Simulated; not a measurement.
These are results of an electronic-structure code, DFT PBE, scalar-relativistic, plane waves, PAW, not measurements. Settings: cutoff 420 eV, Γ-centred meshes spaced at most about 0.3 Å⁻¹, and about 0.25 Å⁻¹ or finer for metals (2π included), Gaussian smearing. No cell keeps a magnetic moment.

Each guess is relaxed in cell and atoms at zero pressure, on a coarse mesh first where it starts far from rest and then on a converged one. The steps can't lower the symmetry of the start, but it can rise. Energies are static (0 K, no zero-point motion).

Two unrelaxed guesses for HfNiS4:

A. (collinear spin from parallel moments)

```yaml
crystal:
  lattice:
    - [0.00000, 3.85077, 3.85077]
    - [3.85077, 0.00000, 3.85077]
    - [3.85077, 3.85077, 0.00000]
  atoms:
    - { symbol: Hf, position: [0.00000, 0.00000, 0.00000] }
    - { symbol: Ni, position: [0.25000, 0.25000, 0.25000] }
    - { symbol: S, position: [0.62444, 0.12668, 0.62444] }
    - { symbol: S, position: [0.62444, 0.62444, 0.12668] }
    - { symbol: S, position: [0.62444, 0.62444, 0.62444] }
    - { symbol: S, position: [0.12668, 0.62444, 0.62444] }
```

B. (collinear spin from parallel moments)

```yaml
crystal:
  lattice:
    - [4.06866, 0.00000, 0.00000]
    - [0.00000, 4.06866, 0.00000]
    - [0.00000, 0.00000, 6.06973]
  atoms:
    - { symbol: Hf, position: [0.50000, 0.50000, 0.50000] }
    - { symbol: Ni, position: [0.00000, 0.00000, 0.00000] }
    - { symbol: S, position: [0.00000, 0.50000, 0.76448] }
    - { symbol: S, position: [0.50000, 0.00000, 0.76448] }
    - { symbol: S, position: [0.00000, 0.50000, 0.23552] }
    - { symbol: S, position: [0.50000, 0.00000, 0.23552] }
```

Problem. Do they relax into the same structure? If not, which is lower?

Solution. No. B ends lower, by 1.15 eV/atom. A: F-43m at 19.0 Å³/atom → F-43m at 15.8 Å³/atom; B: P4/mmm at 16.7 Å³/atom → P4/mmm at 18.0 Å³/atom. Counting S atoms around Hf and Ni (those within 1.25 times the shortest such distance or 1.15 times the sum of covalent radii; the shortest distance is added where it is long for a bond), the end of A has Hf 12, Ni 12 from 3.0 Å and the end of B has Hf 8, Ni 8. End of A. Conventional cell: a = 7.233 Å. Hf has 12 S at 3.00 Å and 4 Ni at 3.13 Å; around Ni lie 12 S at 3.00 Å and 4 Hf at 3.13 Å; S has 6 S at 2.55–2.56 Å, 3 Ni at 3.00 Å and 3 Hf at 3.00 Å. End of B. Conventional cell: a = 4.218 Å, c = 6.076 Å. Hf has 8 S at 2.64 Å; Ni has 8 S at 2.56 Å; around S lie 2 Ni at 2.56 Å, 2 Hf at 2.64 Å, 5 S at 2.91–2.98 Å and 1 S at 3.16 Å.

Ends held by symmetry can be saddle points. These runs have no spin–orbit coupling, which can matter for Hf. No Hubbard U is applied to the 3d shell of Ni.
